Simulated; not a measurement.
# Is this SrMg2 structure a true minimum?

The structure comes from a generated guess, relaxed at this level; another structure or a mixture of phases may lie lower.

Level of theory: DFT PBE, scalar-relativistic, plane waves, PAW. Cutoff 420 eV; k points 12×12×12 on the computed 3-atom cell (Γ-centred); Gaussian smearing, width 0.10 eV; no spin polarisation.

The cell below (3 atoms, space group I4/mmm (No. 139)) is relaxed within its symmetry.

```yaml
crystal:
  lattice:
    - [-1.96115, 1.96115, 6.24415]
    - [1.96115, -1.96115, 6.24415]
    - [1.96115, 1.96115, -6.24415]
  atoms:
    - { symbol: Sr, position: [0.00000, 0.00000, 0.00000] }
    - { symbol: Mg, position: [0.69023, 0.69023, 0.00000] }
    - { symbol: Mg, position: [0.30977, 0.30977, 0.00000] }
```

For the test a repeat of it with 6 atoms (edges 3.92, 6.83, 7.84 Å) was strained at random (σ = 1.5 % a component), the atoms were moved at random (σ = 0.05 Å), and all was relaxed again on a coarse 6×6×4 mesh (in the run’s order of axes) with 0.20 eV smearing, with no symmetry imposed.

Task: Does it come back?

Result: It returns, within 1 meV/atom of the unmoved cell on that mesh and with the same symmetry when read at 0.1 Å (Cm at 0.01 Å, so small strains and shifts remain). So it is stable against the distortions that fit this cell and that this random move excites. Modes that don't fit the cell aren't tested.

Wall time of the runs, where recorded: PBE single point (6 atoms), 3.5 s; PBE cell relaxation (2 runs, 3 to 6 atoms), 23 to 43 s each. They ran on one thread of AMD EPYC 9R45 (Zen 5). Launch command: `dft run input.yaml --threads 1 --pin off --max-ram 2560MiB --backend cpu --events-out ev --progress --plain --runs-dir out`. Each time covers all that its run computed. The hosts were shared with other jobs. The program was a development build.
